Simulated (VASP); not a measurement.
**From VASP inputs to the unnamed code: SnGe (distorted zincblende)**

INCAR

```
ISMEAR = -1
GGA = PE
NSW = 0
ISIF = 2
LASPH = .TRUE.
PREC = Accurate
NELM = 120
SIGMA = 0.02
IBRION = -1
EDIFF = 1E-7
ENCUT = 520
LCHARG = .FALSE.
LWAVE = .FALSE.
NBANDS = 21
LREAL = .FALSE.
```

KPOINTS

```
KPOINTS created by Atomic Simulation Environment
0
Gamma
6 6 6
0 0 0
```

POSCAR

```
Sn Ge
 1.0000000000000000
    -0.0184000000000000    3.0268000000000002    3.0318000000000001
     3.0398999999999998   -0.0914000000000000    3.1048000000000000
     3.0047000000000001    3.0648000000000000   -0.0563000000000000
 Sn  Ge
   1   1
Cartesian
  2.9427112300000000  5.9589873999999998  2.9075904700000001
  1.5903103100000000  1.4099682800000002  1.6113103100000001
```

VASP ran with the recommended PBE PAW datasets (28 valence electrons in the cell).

Problem. Write an unnamed-code input for this cell and level of theory.

Solution. 

```yaml
crystal:
  lattice:
    - [-0.0184, 3.0268, 3.0318]
    - [3.0399, -0.0914, 3.1048]
    - [3.0047, 3.0648, -0.0563]
  atoms:
    - { symbol: Sn, position: [0.9742, 0.003, 0.9823] }
    - { symbol: Ge, position: [0.2366, 0.2922, 0.2351] }
kpoints:
  mp_grid: { grid: [6, 6, 6] }
hamiltonian:
  xc: pbe
scf:
  occupations: { method: fermi_dirac, width: 0.02 }
  n_extra_bands: 4
output:
  forces: true
  stress: true
  eigenvalues: true
```

Other inputs would serve too.

|  | VASP | unnamed code |
| --- | --- | --- |
| gap between bands v and c on the k mesh | -0.87 eV (bands overlap: a metal) | -0.86 eV (bands overlap: a metal) |
| least direct gap on the k mesh | 0.38 eV | 0.38 eV |
| pressure | 2.2 GPa | 2.3 GPa |
| largest force | 1.20 eV/Å | 1.20 eV/Å |

Datasets and cutoffs are each program's own. VASP's cell holds 28 valence electrons and the unnamed code's 28. The unnamed code's stress includes a Pulay correction; VASP's doesn't.

The PBE single point behind this (2 atoms in its input) needed 36 s (wall time) on one MPI rank of Intel Xeon 6975P-C. The command was `mpirun -np 1 vasp_std`. The host was shared, so the time is rough.
